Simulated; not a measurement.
## Could Ga2PN exist in this structure?

Plane-wave DFT with scalar-relativistic PAW potentials. The crystal relaxes under PBEsol to P3m1 with a = 3.503 Å, c = 5.842 Å, 15.52 Å³/atom. No spin polarisation. The structure is a made-up candidate, not known to be the stable one.

```cif
data_structure
_symmetry_space_group_name_H-M 'P 1'
_symmetry_Int_Tables_number 1
_cell_length_a 3.5030
_cell_length_b 3.5030
_cell_length_c 5.8416
_cell_angle_alpha 90.000
_cell_angle_beta 90.000
_cell_angle_gamma 120.000
_cell_volume 62.08
loop_
_atom_site_label
_atom_site_type_symbol
_atom_site_fract_x
_atom_site_fract_y
_atom_site_fract_z
_atom_site_occupancy
Ga1 Ga 0.00000 0.00000 0.46602 1
Ga2 Ga 0.66667 0.33333 0.03904 1
P1 P 0.00000 0.00000 0.86920 1
N1 N 0.66667 0.33333 0.37374 1
```

Problem. Test it against the elements, against displacements at the zone centre and against strain.

Solution.
- Energy over the elements: -0.225 eV/atom (PBEsol, standard states in the same functional, gases uncorrected)
- Optical modes at Γ: all 9 real, 91 to 564 cm⁻¹ (PBEsol, no gap at this level, so no LO-TO term)
- Least eigenvalue of the elastic tensor: 48 GPa (PBEsol, smearing 0.15 eV on a cell relaxed with it; where the run has no gap this value hangs on mesh and smearing)

It passes all three tests. So it is a local minimum against everything tried and bound against the elements. Modes at other wave vectors, other structures and decomposition into other compounds weren't tested here.

Run times: 6 timed runs behind this needed 1.2 s to 15 min of wall time each (median 12 s), on 1 to 4 threads of various AMD EPYC, Arm Neoverse and Intel Xeon processors (where recorded). Of these: PBEsol cell relaxation (4 atoms), 19 s on 4 threads; PBEsol phonon run, 10 min on 2 threads; PBEsol elastic-constant run (4 atoms), 15 min on 2 threads. The times give a sense of scale, and aren't a controlled comparison. Some hosts were shared, and the program was a development build.
